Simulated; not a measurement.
An input:

```yaml
crystal:
  lattice:
    - [9.2003807667, 0.0, 0.0]
    - [0.0, 9.2003807667, 0.0]
    - [0.0, 0.0, 9.2003807667]
  atoms:
    - { symbol: Hg, position: [1.0, 1.0, 1.0] }
    - { symbol: Hg, position: [0.5, 0.5, 0.5] }
    - { symbol: Hg, position: [0.25, 1.0, 0.5] }
    - { symbol: Hg, position: [0.75, 1.0, 0.5] }
    - { symbol: Hg, position: [0.5, 0.25, 0.0] }
    - { symbol: Hg, position: [0.5, 0.75, 1.0] }
    - { symbol: Hg, position: [1.0, 0.5, 0.25] }
    - { symbol: Hg, position: [1.0, 0.5, 0.75] }
hamiltonian:
  xc: rpbe
  pseudopotentials:
    kind: paw
    paw:
      Hg: "pseudopotentials/Hg.paw"
basis:
  ecutwfc: 420
  fft_grid_basis: typed
kpoints:
  mp_grid: { grid: [4, 4, 4], shift: [0, 0, 0] }
magnetization:
  spin_polarized: false
scf:
  occupations: { method: fermi_dirac, width: 0.1 }
```

Output

```
Engine: dft, aarch64-unknown-linux-gnu
Pseudopotentials: kind: paw
Pseudopotential: Hg, paw, valence charge 20, recommended cutoff 420 eV (normal) 
Functional definition: RPBE
  parameter kappa = 0.804
  parameter beta = 0.06672455060314922
  exchange = rpbe_x(kappa = kappa, mu = beta*pi^2/3)
  correlation = pbe_c(beta = beta)
Crystal: 8 atoms, lattice volume = 778.785 Å³
Basis set: ecut = 420 eV, 15275 PW (Γ)
Bands: 90, of which v1, the nominal top of the filled ones, is band 80 counted from 1 (79 counted from 0)
Symmetry: 48 space group operations
Space group: Pm-3n (ITA 223), of the structure as read, at distance tolerance 9.2e-5 Å
k-points: 10 of 64
Non-local potential: Hg, projectors of the file, l = 0: 3, l = 1: 2, l = 2: 2, l = 3: 1
PAW form: soft (Blöchl's): semilocal exchange-correlation on the pseudo side does not see the compensation charge
PAW frozen core: Hg, regenerated for the run's functional, and the local potential with it (the file was generated under x = pbe(κ = 0.804, μ = 0.2195149727645171), c = pbe(β = 0.06672455060314922))
PAW one-centre angular grid: Hg, 590 points (default); XC on 64 Gauss nodes
Initial density: superposition of atomic densities (neutral atoms: chi_scale 0, normalization atom), corrected by the library's trained network
Initial wavefunctions: pseudopotential atomic-orbital guess
Functional: x = rpbe, c = pbe(β = 0.06672455060314922)
SCF iter   1: F=—  HF=-110626.523644 eV  |F-HF|=—  |Δ(HF+E_count)|=         —  Δρ=1.09e-3  dr2=1.49e-2  ethr=1.77e-3  ⟨swp⟩=5.4  Hψ=3076  notcnv=0
SCF iter   2: F=—  HF=-110626.522990 eV  |F-HF|=—  |Δ(HF+E_count)|=   6.54e-4  Δρ=3.76e-4  dr2=2.26e-3  ethr=9.30e-6  ⟨swp⟩=2.1  Hψ=1550  notcnv=0
SCF iter   3: F=—  HF=-110626.522694 eV  |F-HF|=—  |Δ(HF+E_count)|=   2.96e-4  Δρ=1.58e-4  dr2=4.14e-4  ethr=1.41e-6  ⟨swp⟩=2.0  Hψ=1359  notcnv=0
SCF iter   4: F=—  HF=-110626.522746 eV  |F-HF|=—  |Δ(HF+E_count)|=   5.22e-5  Δρ=3.83e-5  dr2=2.55e-5  ethr=2.59e-7  ⟨swp⟩=2.0  Hψ=1367  notcnv=0
SCF iter   5: F=—  HF=-110626.523350 eV  |F-HF|=—  |Δ(HF+E_count)|=   6.04e-4  Δρ=1.38e-5  dr2=1.52e-6  ethr=1.59e-8  ⟨swp⟩=2.0  Hψ=1369  notcnv=0
SCF iter   6: F=-110626.523349 eV  HF=-110626.523349 eV  |F-HF|=1.56e-7  |Δ(HF+E_count)|=   4.73e-7  Δρ=2.70e-6  dr2=8.22e-8  ethr=6.25e-11  ⟨swp⟩=2.0  Hψ=2792  notcnv=0
SCF 1 converged in 6 iterations: F = -110626.523349 eV  dr2 = 8.22e-8
SCF converged after 6 iterations
Free energy (F): -110626.523349 eV
Harris-Foulkes:  -110626.523349 eV  (|F-HF|=1.56e-7)
Internal energy: -110626.523349 eV  (E = F + TS)
E sigma→0 (E₀):  -110626.523349 eV
Fermi energy:    0.338884 eV
--- Per-component energies (eV) ---
  E_band       = -5231.948185
  E_kinetic    = 4846.565357
  E_local      = -35331.655248  (includes V_loc(G=0)·N_el)
  E_nonlocal   = 578.487204
  E_hartree    = 15165.939500
  E_xc         = -1764.260248
  E_vxc        = -2089.573394  (∫ρ·V_xc dr)
  E_paw        = -79688.412061  (= ΣΔE_a)
  E_vpaw       = -3567.713925  (= ΣTr[D̂ρ^β])
  E_aug_tail   = 0.007582  (compensation charges beyond the density's cutoff)
  E_ewald      = -14432.736286
  E_core_change = -0.459148  (= ΣΔE_core)
  E_smearing   = -0.000000  (= −TS)
  E_closure    = -0.000000  (closes the sum)
  Σ components = -110626.523349   (vs F -110626.523349, Δ=0.00e0)
```

Command:

```sh
dft run input.yaml --threads 4 --pin off --max-ram 8192MiB --backend cpu --events-out ev --progress --plain --runs-dir out
```

On 4 threads of Arm Neoverse V2 (shared host) this took about 4.7 s of wall time and 18 s of CPU time, with 1.6 GiB at the peak.
